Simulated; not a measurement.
## Rigid-band transport of added carriers in KLuS₂ — the program, plane waves and PAW

Space group R-3m (No. 166), 4 atoms in the cell of the first input below: a = 7.565 Å, b = 7.565 Å, c = 7.565 Å, α = 30.44°, β = 30.44°, γ = 30.44°.

The volume is a measured one, shape and positions are a prototype's, taken without relaxation (pressure 0.1 GPa with this functional, without spin–orbit coupling). Functional: r2SCAN.

Spin–orbit coupling is left out. Kohn–Sham gap between the band edges found on a fine mesh: 2.73 eV.

Levels at points 0.012 Å⁻¹ about the band edges give the masses:

```yaml
crystal:
  lattice:
    - [1.9856527029, 1.1464171225, 7.208677032]
    - [-1.9856527029, 1.1464171225, 7.208677032]
    - [0.0, -2.292834245, 7.208677032]
  atoms:
    - { symbol: K, position: [0.5, 0.5, 0.5] }
    - { symbol: Lu, position: [0.0, 0.0, 0.0] }
    - { symbol: S, position: [0.2667, 0.2667, 0.2667] }
    - { symbol: S, position: [0.7333, 0.7333, 0.7333] }
basis:
  ecutwfc: 500
  ecutrho_ratio: 4
kpoints:
  mp_grid: { grid: [10, 10, 10] }
hamiltonian:
  xc: r2scan
scf:
  occupations: { method: gaussian, width: 0.05 }
output:
  forces: true
  stress: true
  eigenvalues: true
  eigenstates:
    kpoints:
      - [0.0, 0.0, 0.0]
      - [0.003792317, -0.003792317, 0.0]
      - [-0.003792317, 0.003792317, 0.0]
      - [0.002189495, 0.002189495, -0.004378991]
      - [-0.002189495, -0.002189495, 0.004378991]
      - [0.013767559, 0.013767559, 0.013767559]
      - [-0.013767559, -0.013767559, -0.013767559]
      - [0.00422978, -0.001133366, -0.003096414]
      - [-0.00422978, 0.001133366, 0.003096414]
      - [0.012416708, 0.007053561, 0.009735134]
      - [-0.012416708, -0.007053561, -0.009735134]
      - [0.011283341, 0.011283341, 0.00663872]
      - [-0.011283341, -0.011283341, -0.00663872]
      - [0.011402305, 0.007023314, 0.005420492]
      - [-0.011402305, -0.007023314, -0.005420492]
      - [0.0, -0.5, -0.5]
      - [0.003792317, -0.503792317, -0.5]
      - [-0.003792317, -0.496207683, -0.5]
      - [0.002189495, -0.497810505, -0.504378991]
      - [-0.002189495, -0.502189495, -0.495621009]
      - [0.013767559, -0.486232441, -0.486232441]
      - [-0.013767559, -0.513767559, -0.513767559]
      - [0.00422978, -0.501133366, -0.503096414]
      - [-0.00422978, -0.498866634, -0.496903586]
      - [0.012416708, -0.492946439, -0.490264866]
      - [-0.012416708, -0.507053561, -0.509735134]
      - [0.011283341, -0.488716659, -0.49336128]
      - [-0.011283341, -0.511283341, -0.50663872]
      - [0.011402305, -0.492976686, -0.494579508]
      - [-0.011402305, -0.507023314, -0.505420492]
    de_dk: true
    e_range: [-1.96724579901, 1.967616181819]
```

```bash
dft run input.yaml --threads 4 --pin off --max-ram 9216MiB --backend cpu --events-out ev --progress --plain --runs-dir out
```

Time: 17 s on 4 threads of Intel(R) Xeon(R) Platinum 8259CL CPU @ 2.50GHz (Skylake/Cascade Lake) (shared host), peak memory 0.91 GiB.

Edges at k = (0.000, 0.000, 0.000) and (0.000, -0.500, -0.500); masses in electron masses along fixed Cartesian directions (which need not be the axes of a valley), negative for hole-like bands, for at most the three nearest levels of the same spin at these k-points, within 0.3 eV:

| edge | band | from the edge (meV) | degeneracy | x | y | z | 111 |
| --- | --- | --- | --- | --- | --- | --- | --- |
| valence | 1 | 0 | 2 | -0.839 | -0.839 | -2.630 | -1.199 |
| valence | 2 | 0 | 2 | -0.240 | -0.240 | -2.630 | -0.334 |
| conduction | 1 | 0 | 1 | 0.629 | 0.366 | 0.680 | 1.469 |

These curvatures agree with the slopes at the same points. They hold at the edge alone, and further out the bands need not be parabolic. Degenerate bands can be warped: each is named by its order in energy along a direction and has no mass tensor of its own.

Masses are left out for further valence bands: a band curves the other way along some direction. Levels left out at the same k lie 243 meV under the valence edge.

The states of the whole zone with their velocity products:

```yaml
crystal:
  lattice:
    - [1.9856527029, 1.1464171225, 7.208677032]
    - [-1.9856527029, 1.1464171225, 7.208677032]
    - [0.0, -2.292834245, 7.208677032]
  atoms:
    - { symbol: K, position: [0.5, 0.5, 0.5] }
    - { symbol: Lu, position: [0.0, 0.0, 0.0] }
    - { symbol: S, position: [0.2667, 0.2667, 0.2667] }
    - { symbol: S, position: [0.7333, 0.7333, 0.7333] }
basis:
  ecutwfc: 500
  ecutrho_ratio: 4
kpoints:
  mp_grid: { grid: [10, 10, 10] }
hamiltonian:
  xc: r2scan
scf:
  occupations: { method: gaussian, width: 0.05 }
output:
  forces: true
  stress: true
  eigenvalues: true
  states_by_energy: { minimum_broadening: 0.05 }
```

```bash
dft run input.yaml --threads 4 --pin off --max-ram 9216MiB --backend cpu --events-out ev --progress --plain --runs-dir out
```

Time: 12 min on 4 threads of Intel(R) Xeon(R) Platinum 8259CL CPU @ 2.50GHz (Skylake/Cascade Lake), on a shared host, peak memory 1.9 GiB.

From that table, at a constant relaxation time τ with Fermi–Dirac weights and rigid bands:

```csv
T (K),doping (cm⁻³),μ − E_F (eV),σ_xx/τ (10²⁰/Ω m s),S_xx (μV/K),Lorenz (10⁻⁸ V²/K²),"ħω_p,xx (eV)"
600,n 1e19,1.241,0.00576,-430,1.87,0.168
600,p 1e19,-1.221,0.00416,460,1.74,0.143
600,n 1e20,1.373,0.0572,-237,1.93,0.529
600,p 1e20,-1.347,0.0405,267,1.78,0.445
600,n 1e21,1.605,0.54,-85,2.24,1.626
600,p 1e21,-1.524,0.32,107,2.09,1.251
900,n 1e19,1.127,0.0056,-485,1.89,0.166
900,p 1e19,-1.086,0.00345,524,1.77,0.130
900,n 1e20,1.316,0.0557,-290,1.92,0.522
900,p 1e20,-1.270,0.0338,328,1.80,0.407
900,n 1e21,1.587,0.531,-122,2.12,1.612
900,p 1e21,-1.489,0.284,156,2.00,1.179
```

Question: Which of the dopings listed at 600 K has the largest power factor S²σ/τ along x?

Answer: n 1e19: 1.1, p 1e19: 0.88, n 1e20: 3.2, p 1e20: 2.9, n 1e21: 3.9, p 1e21: 3.6 (10¹¹ W/m K² s), so n 1e21 cm⁻³, if τ is the same for all, though the lead is small. Along z the largest is 1.9, for p 1e21 cm⁻³, as the crystal conducts unlike along its axes.

Caveats: crystals with gaps this wide can seldom be doped to such densities with both signs of carrier, so the rows show what the bands would give; melting, decomposition and changes of phase at these temperatures weren't checked; no scattering is computed, and the gap isn't corrected; no spin-orbit coupling, which matters for these elements.

Along x, electrons have the larger σ/τ and holes the larger |S| at every listed density and temperature, so the two power factors stay close. Up to 10²¹ cm⁻³ at 600 K, the gain in carriers outweighs the fall in |S| as the carriers become degenerate.

The doubly degenerate valence edge probably consists of in-plane S 3p orbitals, which overlap well within the layers but poorly across the K sheets, hence the heavy mass of -2.630 along z. The conduction edge, presumably Lu 5d in character, is much lighter in that direction.

The edge masses alone would therefore favour electrons along z, yet the best power factor there belongs to holes at 10²¹ cm⁻³. This suggests that heavy doping reaches valence states beyond the edge doublet, probably including S 3p states directed along z from the levels 243 meV lower, which disperse better between layers. The widely spaced densities don't locate the optimum doping for either carrier.
